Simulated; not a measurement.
Polymorphs of HoNb2As3

Level of theory: DFT PBE, scalar-relativistic, plane waves, PAW, and for the lanthanide a 4f-in-core norm-conserving potential. Settings: cutoff 690 eV, Γ-centred meshes spaced at most about 0.3 Å⁻¹, and about 0.25 Å⁻¹ or finer for metals (2π included), Gaussian smearing. No spin polarisation.

The zero of energy is the elements' standard structures at the same level; no fitted shifts are applied.

Temperature and zero-point effects are left out. The comparison covers the computed candidates alone. The k mesh leaves some 4 meV/atom of noise in the energy of each metallic cell. The reference form of As is held partly by dispersion forces, which this level lacks.

Invented guesses were relaxed alike, and ends that match in structure were merged. ΔE counts from the first row. Coordination counts As atoms around Ho and Nb (those within 1.25 times the shortest such distance or 1.15 times the sum of covalent radii, 1.27 where that leaves under three; a plus sign parts nearer from farther groups). The ends were matched against large subsets of the Crystallography Open Database and the Materials Project, so a missing match doesn't prove that a structure is unreported.

```
#            reached from  type and space group  atoms  Å³/atom  coordination  ΔE (meV/atom)  gap on mesh (eV)  in databases
1  TbAl3Cu2 type (P6/mmm)      P6/mmm (No. 191)      6     20.5   Ho 12, Nb 6              0              0.00      no match
2  Er2Mg3Ru type (P4/mmm)      P4/mmm (No. 123)      6     20.4  Ho 2, Nb 1+4              1              0.00      no match
3             random cell         P4mm (No. 99)      6     24.1    Ho 5, Nb 3             87              0.00      no match
4             random cell      I4/mmm (No. 139)      6     24.2    Ho 4, Nb 2            607              0.00      no match
```

The first two are tied within the noise. The first: Space group P6/mmm (No. 191), hexagonal, a = 5.977 Å, c = 3.970 Å. Ho has 6 Nb at 3.45 Å and 12 As at 3.59 Å; Nb has 6 As at 2.63 Å, 3 Nb at 3.45 Å and 3 Ho at 3.45 Å; As has 4 Nb at 2.63 Å, 4 As at 2.99 Å and 4 Ho at 3.59 Å. Its energy over the elements is −0.19 eV/atom. A negative formation energy is needed for stability but isn't enough: competing phases decide. An observed structure of this formula, if there is one, may be missing.

```
CELL_PARAMETERS angstrom
5.97660 0.00000 0.00000
-2.98830 5.17589 0.00000
0.00000 0.00000 3.96973
ATOMIC_POSITIONS crystal
Ho 0.00000 0.00000 0.00000
Nb 0.66667 0.33333 0.00000
Nb 0.33333 0.66667 0.00000
As 0.00000 0.50000 0.50000
As 0.50000 0.50000 0.50000
As 0.50000 0.00000 0.50000
```

The second: Space group P4/mmm (No. 123), tetragonal, a = 3.658 Å, c = 9.128 Å. Ho has 2 As at 2.92 Å, 8 Nb at 3.34 Å and 4 Ho at 3.66 Å; Nb is surrounded by 1 As at 2.46 Å, 4 As at 2.71 Å and 4 Ho at 3.34 Å; around As on a site of symmetry 4mm lie 4 Nb at 2.71 Å, 1 Ho at 2.92 Å, 4 As at 3.07 Å and 1 As at 3.30 Å; around As on a site of symmetry 4/mmm lie 2 Nb at 2.46 Å and 8 As at 3.07 Å. Counting As atoms around Ho and Nb, the first has Ho 12, Nb 6 and the second has Ho 2, Nb 1+4. Cells relaxed within their symmetry can be saddle points.

```cif
data_structure
_symmetry_space_group_name_H-M 'P4/mmm'
_symmetry_Int_Tables_number 123
_cell_length_a 3.6580
_cell_length_b 3.6580
_cell_length_c 9.1283
_cell_angle_alpha 90.000
_cell_angle_beta 90.000
_cell_angle_gamma 90.000
_cell_volume 122.14
loop_
_atom_site_label
_atom_site_type_symbol
_atom_site_symmetry_multiplicity
_atom_site_Wyckoff_symbol
_atom_site_fract_x
_atom_site_fract_y
_atom_site_fract_z
_atom_site_occupancy
Ho1 Ho 1 a 0.00000 0.00000 0.00000 1
Nb1 Nb 2 h 0.50000 0.50000 0.76932 1
As1 As 2 g 0.00000 0.00000 0.68066 1
As2 As 1 d 0.50000 0.50000 0.50000 1
```

Some candidate types were left out of the draw beforehand, so a known form may be missing.

The lanthanide is trivalent by construction, without f bands, f moments or other valences. The reference runs of the other elements, and any phases without the lanthanide, used 420 eV, which shifts energies against them by under 10 meV/atom. The lanthanide's reference is the lowest of its hcp, dhcp and fcc cells.
